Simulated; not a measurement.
FeCo$_{3}$: computed properties

Computed with an electronic-structure code, DFT PBE, scalar-relativistic, plane waves, PAW.

Cutoff 420 eV; k points 24×24×6 on the computed 4-atom cell (Γ-centred); Gaussian smearing, width 0.10 eV; collinear spin from starting moments 2.7 1.8 1.9 1.9 μB.

The structure is relaxed at this level of theory with its symmetry kept, and needn't be the ground state of this composition.

```
CELL_PARAMETERS angstrom
2.49643 0.00000 0.00000
-1.24821 2.16197 0.00000
0.00000 0.00000 8.21749
ATOMIC_POSITIONS crystal
Fe 0.33333 0.66667 0.00000
Co 0.33333 0.66667 0.50000
Co 0.66667 0.33333 0.25559
Co 0.66667 0.33333 0.74441
```

(1) Formation energy from the elements' standard states (uncorrected)?

(2) Kohn–Sham band gap?

(3) Density of states at the Fermi level?

(4) Orbital (Löwdin) character within 0.5 eV of the Fermi level?

(5) Bulk modulus?

(6) Its pressure derivative?

(7) Bader charge by site (e)?

(8) Total moment?

(9) Moment by site (μB)?

Only this magnetic start was tried.

Answers

(1) +0.050 eV/atom.

(2) none (metal).

(3) 4.9 states/eV per cell.

(4) Co 3d 66 %, Fe 3d 26 %.

(5) 189 GPa.

(6) 4.1.

(7) Fe (1 in the cell) 0.09, Co (1 in the cell) 0.00, Co (2 in the cell) -0.05.

(8) 7.23 μB per cell.

(9) Fe1 2.43, Co2 1.67, Co3 1.69, Co4 1.69.

The cell was found from a structure generator's guess, not taken from experiment. Löwdin shares on free-atom orbitals overweight diffuse shells.

Run times: of two of the runs behind this (inputs of 4 atoms), the shorter took 74 s of wall time and the longer 4.2 min, on 4 threads of Intel Xeon at 2.7 GHz. Among them: PBE cell relaxation, 4.2 min. Launch command: `dft run input.yaml --threads 4 --pin off --max-ram 8192MiB --backend cpu --events-out ev --progress --plain --runs-dir out`. The hosts were shared, so the times are rough. The program was a development build.
